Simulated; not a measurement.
K2IBr, ordered on the rocksalt lattice (R-3m) with 4 atoms a cell, relaxed with r2SCAN in a PAW code. Space group R-3m (No. 166), trigonal; conventional cell a = 4.837 Å, c = 23.760 Å, 40.11 Å³ an atom. Br is surrounded by 6 K at 3.34 Å; I is surrounded by 6 K at 3.51 Å; K is surrounded by 3 Br at 3.34 Å and 3 I at 3.51 Å.

The axes x, y and z are those of this cell:
```
CELL_PARAMETERS angstrom
2.41827 1.39619 7.91989
-2.41827 1.39619 7.91989
0.00000 -2.79238 7.91989
ATOMIC_POSITIONS crystal
Br 0.00000 0.00000 0.00000
I 0.50000 0.50000 0.50000
K 0.25590 0.25590 0.25590
K 0.74410 0.74410 0.74410
```

Unstrained: With PBE the gap is 3.836 eV and direct, at Γ. The r2SCAN gap is direct at Γ: 4.440 eV. With HSE06 the gap is 4.846 eV and direct, at Γ. Meshes: PBE 6×6×6, r2SCAN 6×6×6, HSE06 4×4×4. Strains are changes of length per length. After each strain the atoms were relaxed again with r2SCAN within the symmetry that the strain leaves, so tilts or polar shifts that break it weren't tested; points keep the names that they have in the unstrained zone. Simulation only: spin-unpolarised, and no claim that this is the phase found in nature.

Problem. Apply uniaxial +3.04 % along x, other directions held. How far does the gap move, against the unstrained cell?

Solution. PBE: the gap goes from 3.836 to 3.768 eV (-0.068 eV); with r2SCAN the top three valence levels at Γ, grouped 2+1 from the top over 312 meV, become 1+1+1 over 286 meV. r2SCAN: the gap goes from 4.440 to 4.368 eV (-0.072 eV). The r2SCAN energy rises by 2.4 meV an atom.

Spin-orbit coupling is left out, which matters wherever the heavy atoms make up the band edges.

The splittings at Γ are without spin-orbit coupling, which regroups them where it is of like size or larger.

Wall times with 4 atoms in the input: PBE single point, 11 s on 4 threads; PBE band structure, 29 s on 2 threads; r2SCAN single point (2 runs), 24 to 34 s each on 2 to 4 threads; PBE relaxation, 57 s on 2 threads; r2SCAN relaxation, 2.1 min on 2 threads; HSE06 single point, 10 min on 2 threads. The processor wasn't recorded. Launch command of the longest: `dft run input.yaml --threads 2 --pin off --max-ram 2211MiB --backend cpu --events-out ev --progress --plain --runs-dir out`. The times give a sense of scale, and aren't a controlled comparison. The program was a development build.
